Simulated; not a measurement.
## Structure search: one Nb5N candidate

Computed with DFT PBE, scalar-relativistic, plane waves, PAW. Cutoff 420 eV, Gaussian smearing, Γ-centred meshes. Cell and atoms relax first on a coarse mesh, the cell is then made exact in the group found at 0.06 to 0.08 Å, and last on a converged mesh; the steps can't lower the symmetry of their start. No spin polarisation.

This trial cell of Nb5N was written down by chemical analogy (I4/mmm, No. 139). Its size is a guess.

```xyz
6
Lattice="-1.6000 1.6000 8.8000 1.6000 -1.6000 8.8000 1.6000 1.6000 -8.8000" Properties=species:S:1:pos:R:3 pbc="T T T"
Nb    0.0000    0.0000   15.4176
Nb    0.0000    0.0000    2.1824
Nb    0.0000    0.0000    8.8000
Nb    0.0000    0.0000    5.1392
Nb    0.0000    0.0000   12.4608
N     0.0000    0.0000    0.0000
```

The zero of energy is the elements' standard structures at the same level (N₂ as a molecule); no fitted shifts are applied.

Problem. Which structure results?

Solution. The symmetry stays I4/mmm (No. 139). The volume per atom grows by 6.4 %, from 15.0 to 16.0 Å³. The shortest distance goes from 2.18 Å (Nb–N) to 2.07 Å (Nb–N). Conventional cell: a = 3.242 Å, c = 18.248 Å. Around Nb on a site of symmetry 4mm lie 1 N at 2.07 Å, 4 Nb at 2.83 Å and 9 Nb at 3.09–3.33 Å; Nb on a site of symmetry 4/mmm has 4 N at 2.29 Å, 12 Nb at 3.09–3.24 Å and 2 Nb at 3.73 Å; around Nb on a second site of symmetry 4mm lie 8 Nb at 2.83 Å, 5 Nb at 3.24–3.33 Å and 1 Nb at 3.73 Å; N is surrounded by 2 Nb at 2.07 Å and 4 Nb at 2.29 Å.

```
CELL_PARAMETERS angstrom
-1.62086 1.62086 9.12401
1.62086 -1.62086 9.12401
1.62086 1.62086 -9.12401
ATOMIC_POSITIONS crystal
Nb 0.88678 0.88678 0.00000
Nb 0.11322 0.11322 0.00000
Nb 0.50000 0.50000 0.00000
Nb 0.29549 0.29549 0.00000
Nb 0.70451 0.70451 0.00000
N 0.00000 0.00000 0.00000
```

Problem. Give its energy and gap.

Solution. The formation energy is −0.38 eV/atom and the gap on the 14×14×14 mesh of the 6-atom cell is 0 eV (a metal).

It lies below the elements, which doesn't yet make it stable against other compounds or structures.

The last run used Gaussian smearing of 0.10 eV. A later test with randomly moved atoms came back to the same energy, though modes that don't fit the test's cell weren't probed.

Wall time of the runs with 6 atoms in the input, where recorded: PBE single point, 37 s; PBE cell relaxation (2 runs), 44 s to 4.6 min each. They ran on one thread of Arm Neoverse V1. Launch command: `dft run input.yaml --threads 1 --pin off --max-ram 2560MiB --backend cpu --events-out ev --progress --plain --runs-dir out`. The times give a sense of scale, and aren't a controlled comparison. The hosts were shared, so the times are rough. The program was a development build.
